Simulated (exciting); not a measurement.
# VAs (Pm-3m) in exciting: band structure with WC

Aim: the band structure of VAs with WC.

All numbers are computed with exciting sodium; they aren't measurements. Logs are shortened: lines on timing, memory, paths and dates and some standing lists are left out, and cuts for length are marked.

**1. The crystal as given**

It takes space group Pm-3m (No. 221, cubic). Conventional cell: a = 3.068 Å, b = 3.068 Å, c = 3.068 Å, α = 90.00°, β = 90.00°, γ = 90.00°. Around V (site symmetry m-3m) lie 8 As at 2.66 Å. As (site symmetry m-3m) is surrounded by 8 V at 2.66 Å.

The cell was built by a generator and needn't be a form met in nature.

**2. Band structure, WC, collinear spin, ferromagnetic start**

input.xml reads:

```xml
<input>
  <title>VAs</title>
  <structure speciespath="./" tshift="false">
    <crystal scale="1">
      <basevect>5.797887620226 0.000000000000 0.000000000000</basevect>
      <basevect>0.000000000000 5.797887620226 0.000000000000</basevect>
      <basevect>0.000000000000 0.000000000000 5.797887620226</basevect>
    </crystal>
    <species speciesfile="V.xml" rmt="2">
      <atom coord="0.000000000000 0.000000000000 0.000000000000" bfcmt="0 0 -8"/>
    </species>
    <species speciesfile="As.xml" rmt="2">
      <atom coord="0.500000000000 0.500000000000 0.500000000000" bfcmt="0 0 0"/>
    </species>
  </structure>
  <groundstate do="fromscratch" ngridk="9 9 9" rgkmax="8" gmaxvr="14" lmaxapw="10" lmaxmat="10" lmaxvr="8" stype="Fermi Dirac" swidth="0.00183747" nempty="24" ValenceRelativity="iora*" epsengy="1e-05" epspot="1e-05" maxscl="90" outputlevel="normal">
    <libxc exchange="XC_GGA_X_WC" correlation="XC_GGA_C_PBE"/>
    <spin reducebf="0.5"/>
  </groundstate>
  <properties>
    <bandstructure>
      <plot1d>
        <path steps="80">
          <point coord="0 0 0" label="G"/>
          <point coord="0 0.5 0" label="X"/>
          <point coord="0.5 0.5 0" label="M"/>
          <point coord="0 0 0" label="G"/>
          <point coord="0.5 0.5 0.5" label="R"/>
          <point coord="0 0.5 0" label="X" breakafter="true"/>
          <point coord="0.5 0.5 0" label="M"/>
          <point coord="0.5 0.5 0.5" label="R"/>
        </path>
      </plot1d>
    </bandstructure>
    <chargedensityplot>
      <plot3d>
        <box grid="16 16 16">
          <origin coord="0 0 0"/>
          <point coord="1 0 0"/>
          <point coord="0 1 0"/>
          <point coord="0 0 1"/>
        </box>
      </plot3d>
    </chargedensityplot>
    <elfplot>
      <plot3d>
        <box grid="16 16 16">
          <origin coord="0 0 0"/>
          <point coord="1 0 0"/>
          <point coord="0 1 0"/>
          <point coord="0 0 1"/>
        </box>
      </plot3d>
    </elfplot>
    <exccplot>
      <plot3d>
        <box grid="16 16 16">
          <origin coord="0 0 0"/>
          <point coord="1 0 0"/>
          <point coord="0 1 0"/>
          <point coord="0 0 1"/>
        </box>
      </plot3d>
    </exccplot>
  </properties>
</input>
```

Potentials or basis: all-electron LAPW+lo, shipped species files, valence relativity iora*.

Started as:

```console
$ OMP_NUM_THREADS=1 exciting_smp
```

INFO.OUT:

```text
================================================================================
EXCITING SODIUM started
[... 10 lines left out ...]

 Lattice vectors (cartesian) :
      5.7978876202      0.0000000000      0.0000000000
      0.0000000000      5.7978876202      0.0000000000
      0.0000000000      0.0000000000      5.7978876202

 Reciprocal lattice vectors (cartesian) :
      1.0837024997      0.0000000000      0.0000000000
      0.0000000000      1.0837024997      0.0000000000
      0.0000000000      0.0000000000      1.0837024997

 Unit cell volume                           :     194.8988962652
 Brillouin zone volume                      :       1.2727122534

 Species :    1 (V)
     parameters loaded from                 :    V.xml
     name                                   :    vanadium
     nuclear charge                         :     -23.00000000
     electronic charge                      :      23.00000000
     atomic mass                            :   92860.67376000
     muffin-tin radius                      :       2.00000000
     # of radial points in muffin-tin       :     350

     atomic positions (lattice) :
       1 :   0.00000000  0.00000000  0.00000000

     magnetic fields (cartesian) :
       1 :   0.00000000  0.00000000 -8.00000000

 Species :    2 (As)
     parameters loaded from                 :    As.xml
     name                                   :    arsenic
     nuclear charge                         :     -33.00000000
     electronic charge                      :      33.00000000
     atomic mass                            :  136573.72190000
     muffin-tin radius                      :       2.00000000
     # of radial points in muffin-tin       :     350

     atomic positions (lattice) :
       1 :   0.50000000  0.50000000  0.50000000

     magnetic fields (cartesian) :
       1 :   0.00000000  0.00000000  0.00000000

 Total number of atoms per unit cell        :       2

 Spin treatment                             :    spin-polarised
 Global magnetic field (cartesian) :        0.00000000   0.00000000   0.00000000
 collinear magnetisation in z-direction

 Number of Bravais lattice symmetries       :      48
 Number of crystal symmetries               :      48

 k-point grid                               :       9    9    9
 Total number of k-points                   :      35
 k-point set is reduced with crystal symmetries

 R^MT_min * |G+k|_max (rgkmax)              :       8.00000000
 Species with R^MT_min                      :       1 (V)
 Maximum |G+k| for APW functions            :       4.00000000
 Maximum |G| for potential and density      :      14.00000000

 G-vector grid sizes                        :      27    27    27
 Total number of G-vectors                  :    9045

 Maximum angular momentum used for
     APW functions                          :      10
     computing H and O matrix elements      :      10
     potential and density                  :       8
     inner part of muffin-tin               :       2

 Total nuclear charge                       :     -56.00000000
 Total electronic charge                    :      56.00000000
 Total core charge                          :      28.00000000
 Total valence charge                       :      28.00000000

 Number of empty states                     :      24
 Total number of valence states             :      78

 Maximum Hamiltonian size                   :     247
 Maximum number of plane-waves              :     220
 Total number of local-orbitals             :      27

 Exchange-correlation type                  :     100
     libxc; exchange: Wu & Cohen; correlation: Perdew, Burke & Ernzerhof (see libxc for references)

 Smearing scheme                            :    Fermi-Dirac
[... 19 lines left out ...]
+ SCF iteration number :    1                                                  +
++++++++++++++++++++++++++++++++++++++++++++++++++++++++++++++++++++++++++++++++
 Total energy                               :     -3206.53043738
 _______________________________________________________________
 Fermi energy                               :         0.40993116
 Kinetic energy                             :      3272.30515606
 Coulomb energy                             :     -6350.38227308
 Exchange energy                            :      -125.77898720
 Correlation energy                         :        -2.67433317
 No external B-field energy in total energy

 DOS at Fermi energy (states/Ha/cell)       :        68.73202259

 Electron charges :
     core                                   :        28.00000000
     core leakage                           :         0.00166849
     valence                                :        28.00000000
     interstitial                           :         4.98983308
     charge in muffin-tin spheres :
                  atom     1     V          :        20.68014841
                  atom     2    As          :        30.33001851
     total charge in muffin-tins            :        51.01016692
     total charge                           :        56.00000000

 Moments :
     interstitial                           :         0.16511190
     moment in muffin-tin spheres :
                  atom     1     V          :         0.86982501
                  atom     2    As          :        -0.05734904
     total moment in muffin-tins            :         0.81247597
     total moment                           :         0.97758788

++++++++++++++++++++++++++++++++++++++++++++++++++++++++++++++++++++++++++++++++
+ SCF iteration number :    2                                                  +
++++++++++++++++++++++++++++++++++++++++++++++++++++++++++++++++++++++++++++++++
 Total energy                               :     -3207.83825941
 _______________________________________________________________
 Fermi energy                               :         0.40924264
 Kinetic energy                             :      3271.50759519
 Coulomb energy                             :     -6350.87332217
 Exchange energy                            :      -125.79746701
 Correlation energy                         :        -2.67506543
 No external B-field energy in total energy

 DOS at Fermi energy (states/Ha/cell)       :        86.09739876

 Electron charges :
     core                                   :        28.00000000
     core leakage                           :         0.00164942
     valence                                :        28.00000000
     interstitial                           :         4.98956403
     charge in muffin-tin spheres :
                  atom     1     V          :        20.64331401
                  atom     2    As          :        30.36712196
     total charge in muffin-tins            :        51.01043597
     total charge                           :        56.00000000

 Moments :
     interstitial                           :         0.07066270
     moment in muffin-tin spheres :
                  atom     1     V          :         0.50356584
                  atom     2    As          :        -0.04902338
     total moment in muffin-tins            :         0.45454247
     total moment                           :         0.52520517

 RMS change in effective potential (target) :  0.332559E-01  ( 0.100000E-04)
 Absolute change in total energy   (target) :   1.30782      ( 0.100000E-04)
 Charge distance                   (target) :  0.208318E-02  ( 0.100000E-04)
[... 507 lines left out ...]
 Moments :
     interstitial                           :         0.00024766
     moment in muffin-tin spheres :
                  atom     1     V          :         0.00110961
                  atom     2    As          :        -0.00009020
     total moment in muffin-tins            :         0.00101941
     total moment                           :         0.00126707

 RMS change in effective potential (target) :  0.391181E-06  ( 0.100000E-04)
 Absolute change in total energy   (target) :  0.229371E-05  ( 0.100000E-04)
 Charge distance                   (target) :  0.717648E-08  ( 0.100000E-04)

++++++++++++++++++++++++++++++++++++++++++++++++++++++++++++++++++++++++++++++++
+ SCF iteration number :   17                                                  +
++++++++++++++++++++++++++++++++++++++++++++++++++++++++++++++++++++++++++++++++
 Total energy                               :     -3209.59944349
 _______________________________________________________________
 Fermi energy                               :         0.40739853
 Kinetic energy                             :      3270.17491572
 Coulomb energy                             :     -6351.25162909
 Exchange energy                            :      -125.84788623
 Correlation energy                         :        -2.67484390
 No external B-field energy in total energy

 DOS at Fermi energy (states/Ha/cell)       :        63.63144592

 Electron charges :
     core                                   :        28.00000000
     core leakage                           :         0.00163319
     valence                                :        28.00000000
     interstitial                           :         4.93712336
     charge in muffin-tin spheres :
                  atom     1     V          :        20.67323909
                  atom     2    As          :        30.38963755
     total charge in muffin-tins            :        51.06287664
     total charge                           :        56.00000000

 Moments :
     interstitial                           :        -0.00000511
     moment in muffin-tin spheres :
                  atom     1     V          :        -0.00002005
                  atom     2    As          :         0.00000200
     total moment in muffin-tins            :        -0.00001805
     total moment                           :        -0.00002316

 RMS change in effective potential (target) :  0.858786E-07  ( 0.100000E-04)
 Absolute change in total energy   (target) :  0.494098E-05  ( 0.100000E-04)
 Charge distance                   (target) :  0.454724E-07  ( 0.100000E-04)

++++++++++++++++++++++++++++++++++++++++++++++++++++++++++++++++++++++++++++++++
| Convergency criteria checked for the last 2 iterations                       +
| Convergence targets achieved. Performing final SCF iteration                 +
++++++++++++++++++++++++++++++++++++++++++++++++++++++++++++++++++++++++++++++++
 Total energy                               :     -3209.59944568
 _______________________________________________________________
 Fermi energy                               :         0.40739853
 Kinetic energy                             :      3270.17491562
 Coulomb energy                             :     -6351.25163099
 Exchange energy                            :      -125.84788641
 Correlation energy                         :        -2.67484390
 No external B-field energy in total energy

 DOS at Fermi energy (states/Ha/cell)       :        63.63151652

 Electron charges :
     core                                   :        28.00000000
     core leakage                           :         0.00163319
     valence                                :        28.00000000
     interstitial                           :         4.93712321
     charge in muffin-tin spheres :
                  atom     1     V          :        20.67323935
                  atom     2    As          :        30.38963745
     total charge in muffin-tins            :        51.06287679
     total charge                           :        56.00000000

 Moments :
     interstitial                           :         0.00005428
     moment in muffin-tin spheres :
                  atom     1     V          :         0.00024340
                  atom     2    As          :        -0.00001977
     total moment in muffin-tins            :         0.00022363
     total moment                           :         0.00027791

++++++++++++++++++++++++++++++++++++++++++++++++++++++++++++++++++++++++++++++++
[... 12 lines left out ...]
| EXCITING SODIUM stopped                                                      =
================================================================================
```

It took 2.1 min on 1 thread of Intel Xeon Platinum 8375C at 2.90GHz (Ice Lake), shared host; peak memory 0.16 GiB.

What came out:

```
Band gap on the k mesh                            : none (metal or under the smearing width)
Net moment                                        : 0.00 μB per cell
All electrons inside the program's atomic spheres : V 20.67; As 30.39 (radii V 2.0, As 2.0 bohr)
```

Levels at the corners of the path, in eV from the Fermi level:
Spin up:
```tsv
point	band 10	band 11	band 12	band 13	band 14	band 15	band 16	band 17	band 18	band 19
Γ	-14.35	-2.05	-2.05	0.72	0.72	0.72	0.90	0.90	0.90	6.32
X	-12.06	-7.60	-1.61	-1.61	-1.32	1.03	1.84	5.51	5.51	7.29
M	-10.87	-5.03	-5.03	-2.04	-0.08	-0.08	1.58	1.78	3.41	4.15
Γ	-14.35	-2.05	-2.05	0.72	0.72	0.72	0.90	0.90	0.90	6.32
R	-8.30	-5.52	-5.52	-5.52	1.84	1.84	2.85	2.85	2.85	4.31
X	-12.06	-7.60	-1.61	-1.61	-1.32	1.03	1.84	5.51	5.51	7.29
M	-10.87	-5.03	-5.03	-2.04	-0.08	-0.08	1.58	1.78	3.41	4.15
R	-8.30	-5.52	-5.52	-5.52	1.84	1.84	2.85	2.85	2.85	4.31
```
Spin down:
```
point  band 11  band 12  band 13  band 14  band 15  band 16  band 17  band 18
    Γ    -2.05    -2.05     0.72     0.72     0.72     0.90     0.90     0.90
    X    -7.60    -1.61    -1.61    -1.32     1.03     1.84     5.51     5.51
    M    -5.03    -5.03    -2.04    -0.08    -0.08     1.58     1.78     3.41
    Γ    -2.05    -2.05     0.72     0.72     0.72     0.90     0.90     0.90
    R    -5.52    -5.52    -5.52     1.84     1.84     2.85     2.85     2.85
    X    -7.60    -1.61    -1.61    -1.32     1.03     1.84     5.51     5.51
    M    -5.03    -5.03    -2.04    -0.08    -0.08     1.58     1.78     3.41
    R    -5.52    -5.52    -5.52     1.84     1.84     2.85     2.85     2.85
```

Caveat: the starting moments collapsed, and a magnetic state may lie lower.
